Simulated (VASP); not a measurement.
A run of VASP 6.6.1 is set up as follows.

File INCAR:

```
  PREC = Accurate
  ENCUT = 520
  EDIFF = 1E-7
  ISMEAR = -1
  SIGMA = 0.1
  LREAL = False
  LASPH = True
  NELM = 100
  ALGO = Normal
  ISIF = 2
  LWAVE = False
  LCHARG = False
  GGA = B5
  ALDAX = 1.0
  AGGAX = 1.0
  AGGAC = 1.0
  ALDAC = 0.0
  NBANDS = 32
```

Contents of KPOINTS:

```
Automatic mesh
0
Gamma
  19 19 5
```

POSCAR

```
Cr
1.0
    2.5204727940      0.0000000000      0.0000000000
   -1.2602363970      2.1827934692      0.0000000000
    0.0000000000      0.0000000000      8.9520916914
Cr
4
Direct
    0.0000000000      0.0000000000      1.0000000000
    1.0000000000      1.0000000000      0.5000000000
    0.3333333333      0.6666666667      0.2500000000
    0.6666666667      0.3333333333      0.7500000000
```

Potentials or basis: VASP PAW PBE potentials, release 64 (Cr_pv).

Command:

```bash
$ cat potpaw_PBE.64/Cr_pv/POTCAR > POTCAR
$ mpirun -np 1 vasp_std > vasp.out
```

(1) Estimate the pressure.

(2) What does it give for the band gap on the k mesh?

## Answers

(1) -0.1 GPa.

(2) none (metal or under the smearing width).

Caveat: the PAW data sets were made with another functional, which shifts forces and pressure a little; the run has no spin polarisation.

Timing: the BLYP single point behind this (4 atoms in its input) took 2.9 min (wall time) on one MPI rank of Intel Xeon Platinum 8488C (Sapphire Rapids). The host was shared with other jobs.
